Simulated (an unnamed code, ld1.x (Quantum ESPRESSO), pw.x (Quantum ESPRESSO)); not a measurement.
# Equation-of-state test of one RRKJ potential (zirconium)

ld1.x (Quantum ESPRESSO) 7.5 input, shortened:

```
&input
   title='Zr', zed=40., rel=1, dft='PBESOL', iswitch=3,
   config='[Kr] 4d2 4f-2 5s1.5 5p0'
 /
 &inputp
   pseudotype=2, tm=.false., lloc=0,
   nlcc=.false.
 /
4
5P  2  1   0.00   0.00  3.15  3.15  0.0
4D  3  2   2.00   0.00  2.40  2.40  0.0
4F  4  3  -2.00   0.20  3.35  3.35  0.0
5S  1  0   1.50   0.00  3.20  3.20  0.0
 &test
   configts(1)='4d2 5s1.5 5p0'
 /
```

Atomic tests: cutoffs needed: 21 Ry and 30 Ry (the cutoffs (Ry, on a coarse ladder) from which the occupation-weighted sum of valence levels, in a spherical-Bessel basis at the reference potential, stays within 10 and 1 mRy of its value at 400 Ry); ghost test: no extra level below or beside the all-electron valence levels (p, d, f, s tested) (spherical-Bessel basis up to 400 Ry, 20 bohr box); largest excitation error: +168 meV (all-electron minus pseudo) for 4d1 5s0 5p0, out of 7 test configurations.

Crystal test: bcc Zr in pw.x 7.5, no spin, 13³ k-points, Fermi–Dirac smearing 0.01 Ry, cutoffs 40/160 Ry. The reference is all-electron LAPW (unnamed code) with the same functional, mesh and smearing; V0 and B0 come from Birch–Murnaghan fits to the pressures at five volumes. Errors are pseudo minus all-electron; Δ is the rms difference of the E(V) curves that follow from these fits, minima aligned, over ±6 % about the mean V0. Mesh and smearing are coarse, so the numbers serve the comparison and aren't converged zero-temperature values; the lattice is a test structure that the element need not adopt.

```csv
V (Å³/atom),P all-electron (GPa),P pseudo (GPa)
21.067,4.13,8.36
21.622,1.50,5.65
22.176,-0.86,3.18
22.730,-2.98,0.94
23.285,-4.88,-1.09
```

All-electron: a0 = 3.529 Å (V0 = 21.97 Å³/atom), B0 = 92.2 GPa.

Pseudopotential: mean pressure error (GPa): +4.02; a0 (Å): 3.582; a0 error (%): +1.51; B0 error (%): -8.2; Δ (meV/atom): 19.4. The largest radius (3.35 bohr) exceeds half the bond length (2.90 bohr), so the spheres overlap, which is one possible source of error among others. This is a poor potential for the solid.

At the middle volume, how do free energy and pressure move when the wave cutoff is lowered (ecutrho kept at four times it)?

| cutoff (Ry) | shift of F (meV/atom) | shift of P (GPa) |
| --- | --- | --- |
| 18 | +491.8 | -15.74 |
| 24 | +20.8 | -1.41 |
| 32 | +0.5 | +0.01 |

The run at the middle volume (84 k-points, 6 iterations) took about 5.1 s on one core of a shared host (Neoverse-V1, 32 threads, 247 GiB, load 25).
